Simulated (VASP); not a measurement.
Input of a VASP 6.6.1 run:

Contents of INCAR:

```
PREC = Accurate ; ENCUT = 520
EDIFF = 1E-6 ; ISMEAR = 1
SIGMA = 0.1 ; LREAL = False
LASPH = True ; NELM = 100
ALGO = Normal ; ISIF = 2
LWAVE = False ; LCHARG = True
GGA = PE ; IVDW = 12
LVHAR = True ; KPAR = 8
```

KPOINTS

```
Automatic mesh
0
Gamma
  19 19 4
```

POSCAR

```
Pd                                      
1.0
    2.7849541900      0.0000000000      0.0000000000
   -1.3924771500      2.4118411400      0.0000000000
    0.0000000000      0.0000000000     25.0804102723
  Pd            
    11
Direct
     0.0000000000000000    0.0000000000000000    0.0004520398767542
     0.3333330000000032    0.6666669999999968    0.0916869839580407
     0.6666669999999968    0.3333330000000032    0.1822872192779979
     0.0000000000000000    0.0000000000000000    0.2730124936961729
     0.3333330000000032    0.6666669999999968    0.3637347366433137
     0.6666669999999968    0.3333330000000032    0.4545454399999969
     0.0000000000000000    0.0000000000000000    0.5453561333566862
     0.3333330000000032    0.6666669999999968    0.6360783763038272
     0.6666669999999968    0.3333330000000032    0.7268036507220019
     0.0000000000000000    0.0000000000000000    0.8174038860419591
     0.3333330000000032    0.6666669999999968    0.9086388301232459
```

Potentials or basis: VASP PAW PBE potentials, release 64 (Pd).

Command:

```console
$ cat potpaw_PBE.64/Pd/POTCAR > POTCAR
$ mpirun -np 8 vasp_std > vasp.out
```

Question: Predict the band gap on the k mesh.

Answer: None (metal or under the smearing width).

Question: Predict the dispersion energy per atom.

Answer: -0.642 eV.

Question: What does it give for the largest force?

Answer: 0.009 eV/Å.

Forces in eV/Å, atoms in the order of the input:
```
Pd   0.000  0.000 -0.002
Pd   0.000  0.000  0.001
Pd   0.000  0.000  0.008
Pd   0.000  0.000 -0.009
Pd   0.000  0.000  0.008
Pd   0.000  0.000  0.000
Pd   0.000  0.000 -0.008
Pd   0.000  0.000  0.009
Pd   0.000  0.000 -0.008
Pd   0.000  0.000 -0.001
Pd   0.000  0.000  0.002
```

Time and hardware: the PBE+D3(BJ) single point behind this (11 atoms in its input) took 6.1 min of wall time on 8 MPI ranks of AMD EPYC 9R45 (Zen 5). The host was shared, so the time is rough.
